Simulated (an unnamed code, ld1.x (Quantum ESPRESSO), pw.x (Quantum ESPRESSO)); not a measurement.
# From atom to crystal: TM potential for Ta

ld1.x (Quantum ESPRESSO) 7.5 input, shortened:

```
&input
   title='Ta', zed=73., rel=1, dft='PW', iswitch=3,
   config='[Xe] 4f14 5d3 6s2 6p0'
 /
 &inputp
   pseudotype=2, tm=.true., lloc=0,
   nlcc=.false.
 /
3
6P  2  1   0.00   0.00  3.00  3.00  0.0
5D  3  2   3.00   0.00  2.15  2.15  0.0
6S  1  0   2.00   0.00  2.60  2.60  0.0
 &test
   configts(1)='5d3 6s2 6p0'
 /
```

Crystal test: diamond Ta in pw.x 7.5, no spin, 8³ k-points, Fermi–Dirac smearing 0.01 Ry, cutoffs 45/180 Ry. The reference is all-electron LAPW (unnamed code) with the same functional, mesh and smearing; V0 and B0 come from Birch–Murnaghan fits to the pressures at five volumes. Errors are pseudo minus all-electron; Δ is the rms difference of the E(V) curves that follow from these fits, minima aligned, over ±6 % about the mean V0. Mesh and smearing are coarse, so the numbers serve the comparison and aren't converged zero-temperature values; the lattice is a test structure that the element need not adopt.

```csv
V (Å³/atom),P all-electron (GPa),P pseudo (GPa)
24.831,4.36,3.45
25.485,2.04,1.33
26.138,-0.04,-0.59
26.791,-1.90,-2.33
27.445,-3.57,-3.91
```

All-electron: a0 = 5.935 Å (V0 = 26.13 Å³/atom), B0 = 78.8 GPa.

Pseudopotential: mean pressure error (GPa): -0.59; a0 (Å): 5.920; a0 error (%): -0.25; B0 error (%): -4.9; Δ (meV/atom): 3.5. The largest radius (3.00 bohr) exceeds half the bond length (2.43 bohr), so the spheres overlap, which is one possible source of error among others.

**Question.** At the middle volume, how do free energy and pressure move when the wave cutoff is lowered (ecutrho kept at four times it)?

**Answer.**

```csv
cutoff (Ry),shift of F (meV/atom),shift of P (GPa)
20,+755.7,-17.59
27,+72.1,-3.07
36,+0.8,-0.00
```

The run at the middle volume (29 k-points, 10 iterations) took about 8.3 s on one core of a shared host (Neoverse-V2, 96 threads, 377 GiB, load 12).
